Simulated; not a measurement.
Crystal: CuF2.

```
Cu F
1.0
     2.59395   -1.59014    0.00000
     2.59395    1.59014    0.00000
    -0.00511    0.00000    7.31602
Cu F
2 4
Direct
  0.00000 0.00000 0.00000
  0.00000 0.00000 0.50000
  0.68790 0.68790 0.14445
  0.68790 0.68790 0.64445
  0.31210 0.31210 0.35555
  0.31210 0.31210 0.85555
```

The cell comes from a database or a generator and needn't be the stable form of this composition.

The cell isn't the ideal one: another cell of the same crystal, with 6 atoms.

Base run:

```yaml
Program: an electronic-structure code
Functional: PBEsol
Potentials_or_basis: built-in PAW
Cutoff: "420 eV (not typed: the program's choice for these potentials)"
k_mesh: 7 × 7 × 3
Occupations: gaussian, width 0.05 eV
Spin: collinear spin, ferrimagnetic start
Starting_moments: "[0.6, -0.3, 0.0, 0.0, 0.0, 0.0] μB"
Hubbard_terms: Cu d U = 2 eV
```

Its results: band gap on the k mesh 0.67 eV; pressure 2.4 GPa; net moment 0.00 μB per cell; site moments Cu +0.70, -0.70; F +0.12, -0.12 μB; largest force 1.715 eV/Å.

The run is repeated on the same cell with these changes: functional from PBEsol to LDA; hubbard terms from Cu d U = 2 eV to Cu d U = 7 eV. What comes out?

Band gap on the k mesh 2.05 eV; pressure -4.7 GPa; net moment 0.00 μB per cell; site moments Cu +0.75, -0.75; F +0.10, -0.10 μB; largest force 1.883 eV/Å.

Several settings changed at once, so the effect can't be laid on one alone.

Caveats: the magnetic or orbital state may not be the lowest; odd divisions of the mesh miss points on the zone boundary, where band edges often lie, so the gap on the mesh can be too wide; the PAW data sets come from PBE, with cores solved anew for the run's functional, which leaves a small shift of forces and pressure; forces of over 1 eV/Å show positions far from the minimum, so gaps and moduli don't describe the material at rest.

A k mesh can miss the band edges.

Wall time of the runs with 6 atoms in the input: PBEsol+U single point, 19 s; LDA+U single point, 53 s. They ran on 2 threads of Arm Neoverse V1. Launch command: `dft run input.yaml --threads 2 --pin off --max-ram 5632MiB --backend cpu --events-out ev --progress --plain --runs-dir out`. Each time covers all that its run computed. The hosts were shared, and the program was a development build.
